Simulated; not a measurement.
# YSi2 (AlB2-type structure)

Method: PBE, scalar-relativistic; no spin polarisation; PAW, 420 eV, Γ-centred 10×10×8 mesh, 0.05 eV Gaussian smearing; PAW files: the program's generated set soft_2.

```yaml
crystal:
  lattice:
    - [4.10589, 0.00000, 0.00000]
    - [-2.05295, 3.55581, 0.00000]
    - [0.00000, 0.00000, 3.95538]
  atoms:
    - { symbol: Y, position: [0.00000, 0.00000, 0.00000] }
    - { symbol: Si, position: [0.33333, 0.66667, 0.50000] }
    - { symbol: Si, position: [0.66667, 0.33333, 0.50000] }
```

The Crystallography Open Database holds a cell of this formula and space group, from which this one stands far in volume, proportions or bonds. The database's entry of this formula in the relaxed cell's space group, P6/mmm, has axes of 3.830 × 3.830 × 4.140 Å and 17.53 Å³/atom (1967), the relaxed one 4.106 × 4.106 × 3.955 Å and 19.25.

The geometry was relaxed with PBE and stays fixed; the gap of the first row includes a band path, the others are on their meshes. A negative pressure means that the level wants a smaller cell.

```
 level           k-mesh  gap (eV)  P (GPa)  rough cost (core-min)
   PBE          10×10×8     metal      0.0                      –
PBEsol          10×10×8     metal     -2.8                   0.07
   LDA          10×10×8     metal     -4.9                   0.07
r²SCAN  10×10×8, 500 eV     metal     -0.6                   0.23
```

And under PBE with spin–orbit coupling (10×10×8): gap, pressure?

Gap zero (metallic), pressure 0.0 GPa; cost about 27 core-seconds.

**Why the levels differ.**

To first order a pressure P at this geometry moves the equilibrium volume by ΔV/V ≈ P/B0, with B0 = 83 GPa from PBE's equation of state: r²SCAN −0.56/83.1 = −0.7 %, about 19.1 Å³/atom; PBEsol −2.80/83.1 = −3.4 %, about 18.6 Å³/atom; LDA −4.86/83.1 = −5.8 %, about 18.1 Å³/atom (from 19.25). These are estimates, not relaxations.

The pressures rise from LDA over PBEsol to PBE. The gradient terms favour an uneven density and so weaken the binding; PBEsol's are smaller than PBE's, and LDA has none.

The cell is a metal with an odd number of electrons, and spin polarisation wasn't tried.

Pressures are a third of the stress tensor's trace; costs are rough, on shared cores (Arm Neoverse V1).
